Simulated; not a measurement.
An input:

```yaml
crystal:
  lattice:
    - [-4.8817809104, 4.8654310504, 2.6497712162]
    - [4.8654310504, -4.8817809104, 2.6497712162]
    - [4.9183157585, 4.9183157585, -2.6797160147]
  atoms:
    - { symbol: Cs, position: [0.9997309429, 0.0002690571, 1.0] }
    - { symbol: Cs, position: [0.7502690571, 0.2497309429, 0.5] }
hamiltonian:
  xc: pbesol
  pseudopotentials:
    kind: paw
    paw:
      Cs: "pseudopotentials/Cs.paw"
basis:
  ecutwfc: 420
  fft_grid_basis: typed
kpoints:
  mp_grid: { grid: [8, 8, 6], shift: [0, 0, 0] }
magnetization:
  spin_polarized: false
scf:
  occupations: { method: fermi_dirac, width: 0.1 }
  lower_state_search: "off"
output:
  stress: true
```

Output

```
Warning: the record states the generating functional pbe (its physics header spells it `PBE`), which answers neither for hamiltonian.xc's functional nor for the pbesol family's — results may be inconsistent (PPs are generated against a specific XC)
Engine: dft, aarch64-unknown-linux-gnu
Pseudopotentials: kind: paw
Pseudopotential: Cs, paw, valence charge 9, recommended cutoff 420 eV (normal) 
Functional definition: PBEsol
  exchange = pbesol_x
  correlation = pbesol_c
Crystal: 2 atoms, lattice volume = 253.632 Å³
Basis set: ecut = 420 eV, 4959 PW (Γ)
Bands: 13, of which v1, the nominal top of the filled ones, is band 9 counted from 1 (8 counted from 0)
Symmetry: 4 space group operations
Space group: C2/c (ITA 15), of the structure as read, at distance tolerance 6.3e-5 Å
k-points: 114 of 384
Non-local potential: Cs, projectors of the file, l = 0: 3, l = 1: 2, l = 2: 2, l = 3: 2
PAW form: soft (Blöchl's): semilocal exchange-correlation on the pseudo side does not see the compensation charge
PAW frozen core: Cs, regenerated for the run's functional, and the local potential with it (the file was generated under x = pbe(κ = 0.804, μ = 0.2195149727645171), c = pbe(β = 0.06672455060314922))
PAW one-centre angular grid: Cs, 194 points (default); XC on 64 Gauss nodes
Initial density: superposition of atomic densities (neutral atoms: chi_scale 0, normalization atom), corrected by the library's trained network
Initial wavefunctions: pseudopotential atomic-orbital guess
Functional: x = pbesol(κ = 0.804, μ = 0.12345679012345678), c = pbesol(β = 0.046)
SCF iter   1: F=—  HF=-11171.493742 eV  |F-HF|=—  |Δ(HF+E_count)|=         —  Δρ=5.36e-4  dr2=6.70e-4  ethr=1.77e-3  ⟨swp⟩=6.4  Hψ=9853  notcnv=0
SCF iter   2: F=—  HF=-11171.494567 eV  |F-HF|=—  |Δ(HF+E_count)|=   8.25e-4  Δρ=3.32e-4  dr2=2.86e-4  ethr=3.72e-6  ⟨swp⟩=2.5  Hψ=3593  notcnv=0
SCF iter   3: F=—  HF=-11171.494941 eV  |F-HF|=—  |Δ(HF+E_count)|=   3.74e-4  Δρ=8.55e-5  dr2=4.39e-5  ethr=1.59e-6  ⟨swp⟩=2.0  Hψ=2544  notcnv=0
SCF iter   4: F=—  HF=-11171.495004 eV  |F-HF|=—  |Δ(HF+E_count)|=   6.36e-5  Δρ=3.53e-5  dr2=1.39e-5  ethr=2.44e-7  ⟨swp⟩=2.0  Hψ=2351  notcnv=0
SCF iter   5: F=—  HF=-11171.495006 eV  |F-HF|=—  |Δ(HF+E_count)|=   1.73e-6  Δρ=1.40e-5  dr2=1.06e-6  ethr=7.74e-8  ⟨swp⟩=2.1  Hψ=1789  notcnv=0
SCF iter   6: F=-11171.495007 eV  HF=-11171.495007 eV  |F-HF|=4.78e-8  |Δ(HF+E_count)|=   7.91e-7  Δρ=3.27e-6  dr2=3.54e-8  ethr=5.56e-10  ⟨swp⟩=3.1  Hψ=6628  notcnv=0
SCF 1 converged in 6 iterations: F = -11171.495007 eV  dr2 = 3.54e-8
SCF converged after 6 iterations
Free energy (F): -11171.495007 eV
Harris-Foulkes:  -11171.495007 eV  (|F-HF|=4.78e-8)
Internal energy: -11171.415507 eV  (E = F + TS)
E sigma→0 (E₀):  -11171.455257 eV
Entropy (-TS):   -0.079499 eV (-39.750 meV/atom)
Fermi energy:    1.766953 eV
--- Per-component energies (eV) ---
  E_band       = -194.345307
  E_kinetic    = 281.421991
  E_local      = -838.917784  (includes V_loc(G=0)·N_el)
  E_nonlocal   = 62.524875
  E_hartree    = 296.140016
  E_xc         = -342.182528
  E_vxc        = -247.980817  (∫ρ·V_xc dr)
  E_paw        = -9967.132422  (= ΣΔE_a)
  E_vpaw       = -43.674349  (= ΣTr[D̂ρ^β])
  E_aug_tail   = -0.000003  (compensation charges beyond the density's cutoff)
  E_ewald      = -663.557973
  E_core_change = 0.288320  (= ΣΔE_core)
  E_smearing   = -0.079499  (= −TS)
  E_closure    = -0.000000  (closes the sum)
  Σ components = -11171.495007   (vs F -11171.495007, Δ=0.00e0)
--- Stress (GPa, compression-positive) ---
       -0.155784       0.006384      -0.001633
        0.006384      -0.155784      -0.001633
       -0.001633      -0.001633      -0.177649
  P = ⅓ Tr σ = -0.1631 GPa (-1.631 kbar)
```

Time and hardware: the PBEsol equation of state behind this (2 atoms in its input) took 12 s (wall time) on 2 threads (processor not recorded). The program was a development build.
